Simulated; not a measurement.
MoTe₂ on the sites of K2O (No. 143): an output whose functional has been blanked. The cell was relaxed beforehand with r2SCAN+rVV10.

```xyz
9
Lattice="4.4291 -0.0003 0.0000 0.0004 7.2851 0.0048 0.0002 3.6384 6.3115" Properties=species:S:1:pos:R:3 pbc="T T T"
Te    0.4594    4.7911    4.7240
Te    2.5972    2.5071    3.6902
Te    2.5974    5.5957    2.3011
Te    0.4596    8.0964    1.7866
Te    2.5972    2.8484    0.3209
Te    0.4597    8.9876    6.1178
Mo    1.5285    7.2916    4.2095
Mo    0.4905    3.6505    2.1041
Mo    2.5659    0.0093   -0.0014
```

```
Crystal: 9 atoms, lattice volume = 203.569 Å³
Basis set: ecut = 500 eV, 5171 PW (Γ)
Bands: 75, of which v1, the nominal top of the filled ones, is band 69 counted from 1 (68 counted from 0)
Symmetry: 6 space group operations
Space group: P-3 (ITA 147)
k-points: 20 of 96
preconditioner: auto → Resta (q_TF=auto, 2.557 Å⁻¹)  ε∞=10.2  [σ=0.030 eV  ℏωp=19.1 eV]
SCF 1 converged in 10 iterations: F = -56853.371067 eV  dr2 = 1.99e-8
SCF converged after 10 iterations
Free energy (F): -56853.371067 eV
Internal energy: -56853.360739 eV  (E = F + TS)
E sigma→0 (E₀):  -56853.365903 eV
Entropy (-TS):   -0.010328 eV (-1.148 meV/atom)
Fermi energy:    14.945364 eV
--- Per-component energies (eV) ---
  E_band       = -1576.280560
  E_kinetic    = 2411.056074
  E_local      = -8642.273897
  E_nonlocal   = -1427.640112
  E_hartree    = 5108.827363
  E_xc         = -1211.547427
  E_vxc        = -1437.014262
  E_paw        = -37775.307103
  E_vpaw       = -2788.931780
  E_vtau       = 90.859336
  E_ewald      = -15317.521270
  E_core_change = 1.045522
  E_smearing   = -0.010328
--- Forces (eV/Å), atoms counted from 1 ---
  atom   1  Te      0.00175      0.00082    -0.00100
  atom   2  Te    -0.00175    -0.00082      0.00100
  atom   3  Te    -0.00175      0.00127      0.00021
  atom   4  Te      0.00175      0.00046      0.00121
  atom   5  Te    -0.00175    -0.00046    -0.00121
  atom   6  Te      0.00175    -0.00127    -0.00021
  atom   7  Mo      0.00000      0.00000      0.00000
  atom   8  Mo      0.00354     0.00000      0.00000
  atom   9  Mo    -0.00354      0.00000      0.00000
--- Stress (GPa, compression-positive) ---
       -0.011521       0.000001       0.000000
        0.000001       0.000040       0.000000
        0.000000       0.000000       0.000040
  P = ⅓ Tr σ = -0.0038 GPa (-0.038 kbar)
--- Band table (eV; the first three rows and the last of 20) ---
  k-point 0: bands = […, 13.7325, 13.7325, 14.1141, 14.1141, 14.3519, 14.7659, 15.3314, 15.3314, 15.6239, 15.6239, …]
  k-point 1: bands = […, 13.4192, 13.7563, 13.9380, 14.0464, 14.1156, 14.5240, 14.9795, 15.0617, 15.5264, 15.6222, …]
  k-point 2: bands = […, 13.0657, 13.2365, 13.7324, 13.8920, 13.9277, 14.7314, 15.0510, 15.3037, 15.3904, 15.7662, …]
  k-point 19: bands = […, 13.1621, 13.3687, 13.4089, 14.3273, 14.5779, 15.0805, 15.5121, 15.6426, 15.9012, 16.0134, …]
```

The file bands.tsv (bands near the Fermi energy, numbered from 0, rounded):
```tsv
# k_distance	band_64	band_65	band_66	band_67	band_68	band_69	band_70	band_71	band_72
# fermi_ev = 14.945364
# [0, 0, 0] at k_distance = 0.000000
# [0.0000000094, 0.0000001171, 0.5000000965] at k_distance = 0.497949
# [0.000000001, 0.3333334642, 0.6666667838] at k_distance = 0.785440
# [-0.5, 0, 0] at k_distance = 1.698527
# [-0.4999999906, 0.0000001171, 0.5000000965] at k_distance = 2.196476
# [-0.499999999, 0.3333334642, 0.6666667838] at k_distance = 2.483967
# levels_relative_to = fermi_ev
0.000	-1.213	-0.831	-0.831	-0.593	-0.179	0.386	0.386	0.679	0.679
0.498	-1.709	-1.213	-1.053	-1.018	-0.214	0.106	0.358	0.445	0.821
0.785	-1.897	-1.282	-1.196	-0.620	-0.620	0.263	0.375	0.375	1.068
1.699	-1.505	-1.505	-0.384	-0.384	-0.221	-0.214	0.606	0.888	0.888
2.196	-1.648	-1.392	-0.731	-0.237	0.134	0.415	0.882	0.987	1.154
2.484	-1.671	-1.594	-0.552	-0.552	0.149	0.738	0.738	0.846	1.202
```
In order the rows are Γ, M, K, A, L, H.

Problem. Which functional gave these numbers?
A. r2SCAN
B. LC-ωPBE
C. LDA
D. r2SCAN+rVV10

Solution. D. r2SCAN+rVV10. The term E_vtau belongs to a meta-GGA, which reads the kinetic-energy density. There is no exchange loop, so no exact exchange. With r2SCAN+rVV10 the bands overlap by 0.36 eV (counted from 1, band 69 peaks at H and band 70 bottoms out at A): no gap. Within one family of functionals the choice rests on the size of the gap and stress, not on a line of the log.

Command: `dft run input.yaml --threads 2 --pin off --max-ram 29491MiB --backend cpu --events-out ev --progress --plain --runs-dir out`. It took 54 s on 2 threads of AMD EPYC 7R13 Processor (Zen 3) (shared host); peak host memory 1.4 GiB.

Values at 0 K without nuclear motion; spin polarisation is off, and the phase may be a hypothetical one.

No spin-orbit coupling is included; it can move band edges with weight on the heavy atoms by tenths of an eV.

Where bands overlap, v1 and c1 are numbered by the electron count and aren't everywhere filled or empty.

Where bands overlap the cell is a metal at that level, and these k meshes limit energies, forces and stress. Overlaps of a few tenths of an eV in semilocal functionals can be an artefact that a hybrid or GW lifts.
